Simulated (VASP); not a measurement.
**VASP 6.6.1 run: InSb**

INCAR

```
IBRION = -1
LCHARG = .FALSE.
SIGMA = 0.02
LREAL = .FALSE.
ISMEAR = -1
ENCUT = 520
GGA = PE
PREC = Accurate
NBANDS = 26
EDIFF = 1E-7
ISYM = 3
NSW = 0
NELM = 58
LASPH = .TRUE.
ISIF = 2
LWAVE = .FALSE.
```

KPOINTS

```
KPOINTS created by Atomic Simulation Environment
0
Gamma
6 6 4
0 0 0
```

POSCAR

```
In Sb
 1.0000000000000000
     4.4397270112689604    0.0000000000288675    0.0000000000000000
    -2.2198635056594802    3.8449163776124471    0.0000000000000000
     0.0000000000000000    0.0000000000000000    7.7734032341999999
 In  Sb
   2   2
Cartesian
 -0.0000000000166666  2.5632775850845864  0.0452502296175436
  2.2198635056261464  1.2816387925567267  3.9319518467175421
 -0.0000000000166666  2.5632775850845864  2.8697759832074552
  2.2198635056261464  1.2816387925567267  6.7564776003074547
```

The recommended PBE PAW datasets give the neutral cell 36 valence electrons.

Command

```
mpirun -np 1 vasp_std
```

How does this run end, and what does it give?

VASP stopped with an error.

OSZICAR

```
N       E                     dE             d eps       ncg     rms          rms(c)
DAV:   1     0.296522067236E+03    0.29652E+03   -0.16006E+04  1092   0.144E+03
DAV:   2     0.135096464430E+02   -0.28301E+03   -0.27658E+03  1114   0.358E+02
DAV:   3    -0.128848272491E+02   -0.26394E+02   -0.25969E+02  1440   0.125E+02
DAV:   4    -0.138111538103E+02   -0.92633E+00   -0.92473E+00  1242   0.263E+01
DAV:   5    -0.138582101821E+02   -0.47056E-01   -0.47052E-01  1752   0.552E+00
```

Standard output (part)

```
POSCAR found type information on POSCAR InSb
 POSCAR found :  2 types and       4 ions
 LDA part: xc-table for (Slater+PW92), standard interpolation
 POSCAR, INCAR and KPOINTS ok, starting setup
 WAVECAR not read
 entering main loop
|                     _     ____    _    _    _____     _                     |
|                    | |   | |_) | | |  | | | |  __    | |                    |
|                    |_|   |  _ <  | |  | | | | |_ |   |_|                    |
|                     _    | |_) | | |__| | | |__| |    _                     |
|     internal error in CHECK_FULL_KPOINTS: KPOINTS_FULL not properly         |
|     initialised                                                             |
|     If you are not a developer, you should not encounter this problem.      |
|     Please submit a bug report.                                             |
```

Cost: the VASP run behind this (4 atoms in its input) lasted 19 s of wall time on one MPI rank of Intel Xeon Platinum 8488C. The host was shared with other jobs, which can slow a run.
